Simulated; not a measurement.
**HfZrTe₄: rattling a relaxed structure**

The cell was found from a structure generator's guess, not taken from experiment.

All numbers below come from DFT PBE, scalar-relativistic, plane waves, PAW. Settings: cutoff 420 eV, Γ-centred mesh 6×10×6 on the computed 6-atom cell, Gaussian smearing of 0.10 eV; no spin polarisation.

The cell below (6 atoms, space group P2/m (No. 10)) is relaxed within its symmetry.

```xyz
6
Lattice="6.8951 0.0000 0.0000 0.0000 3.9724 0.0000 -0.0001 0.0000 7.1314" Properties=species:S:1:pos:R:3 pbc="T T T"
Zr    3.4476    1.9862    0.0000
Hf    0.0000    0.0000    0.0000
Te    1.1378    1.9862    5.3507
Te    4.6142    0.0000    5.3422
Te    5.7572    1.9862    1.7807
Te    2.2808    0.0000    1.7892
```

For the test a repeat of it with 12 atoms (edges 3.97, 7.13, 13.79 Å) was strained at random (σ = 1.5 % a component), the atoms were moved at random (σ = 0.10 Å), and all was relaxed again on a coarse 6×4×2 mesh (in the run’s order of axes) with 0.20 eV smearing, with no symmetry imposed.

No dispersion correction is applied, so the spacing and binding between layers, chains or molecules are poorly described. These runs have no spin–orbit coupling, which can matter for Hf and Te.

Q: Is the structure stable against such a distortion?

A: It returns, within 1 meV/atom of the unmoved cell on that mesh and with the same symmetry when read at 0.1 Å (P-1 at 0.01 Å, so small strains and shifts remain). No instability shows in this cell; modes of other wave vectors, which need another repeat, aren't tested.

Wall times, where recorded: PBE single point (12 atoms), 15 s; PBE cell relaxation (2 runs, 6 to 12 atoms), 46 s to 4.9 min each. They ran on 4 threads of Arm Neoverse V2. Launch command: `dft run input.yaml --threads 4 --pin off --max-ram 8192MiB --backend cpu --events-out ev --progress --plain --runs-dir out`. The times give a sense of scale, and aren't a controlled comparison. The hosts were shared, so the times are rough. The program was a development build.
